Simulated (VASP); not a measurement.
A run of VASP 6.6.1:

The input INCAR:

```
PREC = Accurate ; ENCUT = 520
EDIFF = 1E-6 ; ISMEAR = -1
SIGMA = 0.05 ; LREAL = Auto
LASPH = T ; NELM = 80
ALGO = Fast ; ISIF = 2
LWAVE = F ; LCHARG = T
GGA = PE ; LELF = T
LVHAR = T ; NBANDS = 86
```

Contents of KPOINTS:

```
Automatic mesh
0
Gamma
  2 2 2
```

Contents of POSCAR:

```
InP
1.0
   -2.9072700000      5.7520010000      2.7717610000
    5.9111130000     -0.0964620000      5.8330190000
    2.8999100000      5.8411030000     -2.9573250000
In P
8 8
Direct
    0.0221514914      0.9716982097      0.0036978551
    0.9687768108      0.5034670435      0.9822422671
    0.4769132975      0.7227236870      0.9920288357
    0.5006221348      0.0110148545      0.5029713557
    0.4838184040      0.2439230026      0.9781449424
    1.0102527330      0.2156184675      0.4879631908
    0.0151554144      0.7644690937      0.5005181828
    0.6253042725      0.9802124366      0.1272121808
    0.4681829257      0.4881858470      0.4807981860
    0.1222631369      0.2412615853      0.1170451693
    0.0754680948      0.7281106411      0.1562810058
    0.6188289724      0.7452648711      0.5959788540
    0.6308554255      0.3137218284      0.6024379636
    0.5560022355      0.4892346994      0.1672138196
    0.1211299108      0.4862978734      0.6152786378
    0.1368944294      1.0544557576      0.6826818525
```

Potentials or basis: VASP PAW PBE potentials, release 64 (In_d, P).

Launch:

```console
$ cat potpaw_PBE.64/In_d/POTCAR potpaw_PBE.64/P/POTCAR > POTCAR
$ mpirun -np 1 vasp_std > vasp.out
```

Hardware: 1 thread of AMD EPYC 9R45 (Zen 5), on a shared host.

Task: Estimate the wall time of this run.

Result: Run time: 7.1 min on 1 thread of AMD EPYC 9R45 (Zen 5) (shared host), peak memory 0.48 GiB. Counts: scf iterations 23, k points 8.
